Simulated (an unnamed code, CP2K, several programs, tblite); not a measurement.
Energy against volume for an ordered 4-atom cell of Ga₂SbAs on the zincblende lattice (P-4m2), at fixed shape and fractional coordinates, computed by several methods (PBE and r2SCAN, where shown, with plane waves in the unnamed code); the cell shown is that of r2SCAN. With free coordinates or axes held, a curve is too stiff, and on another method's shape its minimum isn't the method's own volume. The symmetry is P-4m2 (No. 115, tetragonal); a = 4.178 Å, c = 5.897 Å in the conventional setting, 25.74 Å³ an atom. As is surrounded by 4 Ga at 2.50 Å; Ga is surrounded by 2 As at 2.50 Å and 2 Sb at 2.62 Å; Sb is surrounded by 4 Ga at 2.62 Å. The calculation is spin-unpolarised, and the structure need not be a phase that has been made. Energies count from each curve's lowest point; fits are third-order Birch-Murnaghan.

```
As Ga Sb
1.0
     4.17832    0.00000    0.00000
     0.00000    4.17832    0.00000
     0.00000    0.00000    5.89680
As Ga Sb
1 2 1
Direct
  0.00000 0.00000 0.00000
  0.00000 0.50000 0.76708
  0.50000 0.00000 0.23292
  0.50000 0.50000 0.50000
```

PBE, on the shape of its own relaxed cell:

| V (Å³/atom) | E (meV/atom) |
| --- | --- |
| 25.207 | 17.54 |
| 26.011 | 4.17 |
| 26.816 | 0.00 |
| 27.620 | 3.59 |
| 28.425 | 13.67 |

V₀ = 26.82 Å³ an atom and B₀ = 51 GPa.

light PBE (260 eV and a coarse mesh), on the shape of the cell shown:
```
V (Å³/atom)  E (meV/atom)
     23.678        149.45
     24.708        116.88
     25.737        131.79
     26.767         84.66
     27.796          0.00
     28.826         22.74
```
The points scatter about the fit by more than 0.3 meV an atom, since at so low a cutoff the number of plane waves jumps with the volume, so no fit is quoted.

PBE/DZVP (CP2K), on the shape of the cell shown:
```
V (Å³/atom)  E (meV/atom)
     22.649        169.32
     24.193         66.13
     25.737         16.04
     27.281          0.00
     28.826         19.93
```
The points scatter about the fit by more than 0.3 meV an atom, so no fit is quoted.

Question: r2SCAN, on the shape of its own relaxed cell, gives
```csv
V (Å³/atom),E (meV/atom)
24.193,19.55
24.965,4.50
25.737,0.00
26.509,4.39
27.281,15.99
```
What equilibrium volume and bulk modulus follow?

Answer: V₀ = 25.72 Å³ an atom and B₀ = 61 GPa.

GFN1-xTB (tblite), on the shape of the cell shown, as a cluster of 32 atoms at the zone centre:

| V (Å³/atom) | E (meV/atom) |
| --- | --- |
| 22.649 | 360.83 |
| 24.193 | 172.42 |
| 25.737 | 64.67 |
| 27.281 | 12.80 |
| 28.826 | 0.00 |

V₀ = 28.69 Å³ an atom and B₀ = 53 GPa. The lowest point lies at an end of the range, so the fit is barely bracketed.

Wall times, where recorded: PBE single point in the unnamed code (11 runs, 4 atoms), 0.66 to 5 s each on 2 threads; r2SCAN single point in the unnamed code (5 runs, 4 atoms), 9.8 to 11 s each on 2 threads. They ran on Arm Neoverse V2. Each time covers all that its run computed. The hosts were shared, so the times are rough. The unnamed code was a development build.
